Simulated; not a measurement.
# Two states of FeO

```xyz
4
Lattice="2.1931 2.1931 0.0000 -2.1931 2.1931 0.0000 0.0000 0.0000 4.3861" Properties=species:S:1:pos:R:3 pbc="T T T"
Fe    0.0000    0.0000    0.0000
Fe    0.0000    2.1931    2.1931
O     0.0000    0.0000    2.1931
O     0.0000    2.1931    0.0000
```

Method: PBE, with U_eff = 3.75 eV on Fe d (all-electron-ortho-atomic projectors); PAW, plane waves to 420 eV, 7×7×5 Γ-centred mesh, fermi-dirac occupations (width 0.0116 eV), atoms fixed.

State A: Fe1 up, Fe2 down (collinear spin). State B: Fe1 up, Fe2 up (collinear spin).

Problem. Which state is lower, and how do they differ?

Solution. State B is lower by 7.1 meV an atom at zero smearing.

| state | free energy (meV/atom) | largest moment in a small sphere (μB) | net moment (μB/cell) | gap on mesh (eV) | pressure (GPa) | largest force (eV/Å) |
| --- | --- | --- | --- | --- | --- | --- |
| A | 7.1 | 3.49 | 0.00 | 1.08 | 2.1 | 0.00 |
| B | 0.0 | 3.50 | 8.00 | 0.84 | 1.9 | 0.00 |

Origin: a known structure type with other elements, at an estimated volume, so it need not be a known compound. Caveats: gaps of Fe, Co and Ni magnets come out low on these datasets; an odd or shifted mesh can miss the band edges, so this level's true gap may be smaller.

Of two timed runs behind this (inputs of 4 atoms), the shorter took 48 s of wall time and the longer 59 s, on one thread (processor not recorded). The program was a development build.
